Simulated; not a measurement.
## LiTi$_{2}$O$_{4}$ in the program, relaxation

The input file (plane waves):

```yaml
crystal:
  lattice:
    - [0.0, 4.12418366, 4.12418366]
    - [4.12418366, 0.0, 4.12418366]
    - [4.12418366, 4.12418366, 0.0]
  atoms:
    - { symbol: Li, position: [0.125, 0.125, 0.125] }
    - { symbol: Li, position: [0.875, 0.875, 0.875] }
    - { symbol: Ti, position: [0.5, 0.5, 0.5] }
    - { symbol: Ti, position: [0.0, 0.5, 0.5] }
    - { symbol: Ti, position: [0.5, 0.5, 0.0] }
    - { symbol: Ti, position: [0.5, 0.0, 0.5] }
    - { symbol: O, position: [0.2647, 0.2647, 0.2647] }
    - { symbol: O, position: [0.2941, 0.7353, 0.7353] }
    - { symbol: O, position: [0.2647, 0.2647, 0.7059] }
    - { symbol: O, position: [0.7353, 0.2941, 0.7353] }
    - { symbol: O, position: [0.7059, 0.2647, 0.2647] }
    - { symbol: O, position: [0.7353, 0.7353, 0.7353] }
    - { symbol: O, position: [0.2647, 0.7059, 0.2647] }
    - { symbol: O, position: [0.7353, 0.7353, 0.2941] }
  symmetry: { detect: false, time_reversal: true }
kpoints:
  mp_grid: { grid: [5, 5, 5], shift: [0, 0, 0] }
magnetization:
  spin_polarized: true
scf:
  occupations: { method: gaussian, width: 0.0316 }
  lower_state_search: "off"
hamiltonian:
  pseudopotentials: { kind: paw }
  xc: pbe
  hubbard:
    projectors: all-electron-ortho-atomic
    sites: [{ species: Ti, l: d, u_eff: 6.83 }]
basis:
  ecutwfc: 420
  fft_grid_basis: typed
relax:
  max_steps: 60
  cell: { p_target: 0.0 }
output:
  forces: true
  stress: true
  eigenvalues: true
  bader: true
  populations: true
  elf: true
  write_potential: true
  volumetric_format: npy
  dos:
    e_range: [-12, 8]
    de: 0.05
    projected: { site_lists: { Li: [Li], O: [O], Ti: [Ti] } }
  write_density: true
checkpoint:
  read: saved_state
```

Run with:

```bash
dft run input.yaml --threads 2 --pin off --max-ram 4096MiB --backend cpu --events-out ev --progress --plain --runs-dir out
```

Origin of the cell: a known structure type with other elements, at an estimated volume, so it need not be a known compound.

The saved state is a converged single point of the same cell, with its larger moments on Ti3 up, Ti4 down.

The program first moved the atoms by about 0.01 Å at random, to leave a saddle point that the symmetry would hold.

Steps («new basis» is an SCF on plane waves selected anew at the same cell):

| step | ΔF (meV/atom) | max force component (eV/Å) | P (GPa) | volume (Å³) | SCF iterations | step was |
| --- | --- | --- | --- | --- | --- | --- |
| 1 | 0.0 | 2.811 | 32.08 | 140.30 | 34 | accepted |
| 2 | -145.7 | 0.867 | 9.88 | 152.50 | 13 | accepted |
| 3 | -165.9 | 0.197 | 1.53 | 159.23 | 29 | accepted |
| 4 | -166.9 | 0.160 | -0.06 | 160.67 | 28 | accepted |
| 5 | -167.6 | 0.177 | -0.55 | 161.16 | 28 | accepted |
| 6 | -152.9 | 0.670 | -2.52 | 163.95 | 28 | rejected |
| 7 | -168.6 | 0.112 | -0.64 | 161.33 | 35 | accepted |
| 8 | -169.0 | 0.096 | -0.49 | 161.17 | 21 | accepted |
| 9 | -169.2 | 0.062 | -0.30 | 160.96 | 5 | accepted |
| 10 | -169.5 | 0.013 | 0.04 | 160.55 | 13 | accepted |
| 11 | -169.5 | 0.006 | 0.00 | 160.59 | 15 | accepted |
| 12 | -182.0 | 0.006 | 1.67 | 160.59 | 18 | new basis |
| 13 | -181.8 | 0.079 | -0.44 | 163.95 | 14 | accepted |
| 14 | -182.3 | 0.013 | -0.05 | 163.12 | 9 | accepted |
| 15 | -182.3 | 0.005 | 0.01 | 163.07 | 13 | accepted |
| 16 | -183.0 | 0.005 | 0.03 | 163.07 | 20 | new basis |
| 17 | -183.0 | 0.002 | 0.01 | 163.12 | 12 | accepted |
| 18 | -183.0 | 0.002 | 0.01 | 163.12 | 12 | new basis |

The starting structure.

Space group Fd-3m (No. 227); the run's cell has a = 5.832 Å, b = 5.832 Å, c = 5.832 Å, α = 60.00°, β = 60.00°, γ = 60.00°. Shortest distances: O–Ti 1.95 Å, Li–O 2.00 Å, O–O 2.57 Å, Ti–Ti 2.92 Å, Li–Ti 3.42 Å, Li–Li 3.57 Å.

The relaxed structure.

Space group C2/c (No. 15); the run's cell has a = 6.202 Å, b = 6.163 Å, c = 6.123 Å, α = 58.77°, β = 60.00°, γ = 59.37°. Shortest distances: O–Ti 1.99 Å, Li–O 2.02 Å, O–O 2.66 Å, Ti–Ti 3.01 Å, Li–Ti 3.51 Å.

```xyz
14
Lattice="0.0000 4.3571 4.4137 4.3629 0.0612 4.3524 4.3629 4.2958 0.0613" Properties=species:S:1:pos:R:3 pbc="T T T"
Li    0.9912    1.0927    1.1050
Li    7.7332    7.6283    7.7254
Ti    4.3625    4.3604    4.4155
Ti    4.3623    2.1822    2.2084
Ti    2.1808    2.2128    4.3845
Ti    2.1810    4.3303    2.2393
O     2.2358    2.3306    2.3746
O     6.4890    4.5091    4.5815
O     4.1657    4.2075    2.3010
O     4.5590    6.3858    4.5078
O     2.2358    4.2123    4.2494
O     6.4889    6.3911    6.4562
O     4.1657    2.3354    4.3229
O     4.5592    4.5140    6.5298
```

| Property | Result |
| --- | --- |
| Free energy lowered by | 183.0 meV/atom |
| Volume change | 16.27 % |
| Final pressure | 0.01 GPa |
| Relaxation steps listed | 18 |
| Site moments at the end (small spheres, which read low) | Ti3 +0.7, Ti4 -0.7 μB |
| Total moment | 0.00 μB |

Caveats: the magnetic state was chosen at the start cell and may not be the lowest after relaxing; the program displaced the start to leave a saddle point.

Time: 46 min on 2 threads of Intel(R) Xeon(R) Platinum 8488C (Sapphire Rapids), with other jobs on the host, peak memory 1.5 GiB, from a saved density.
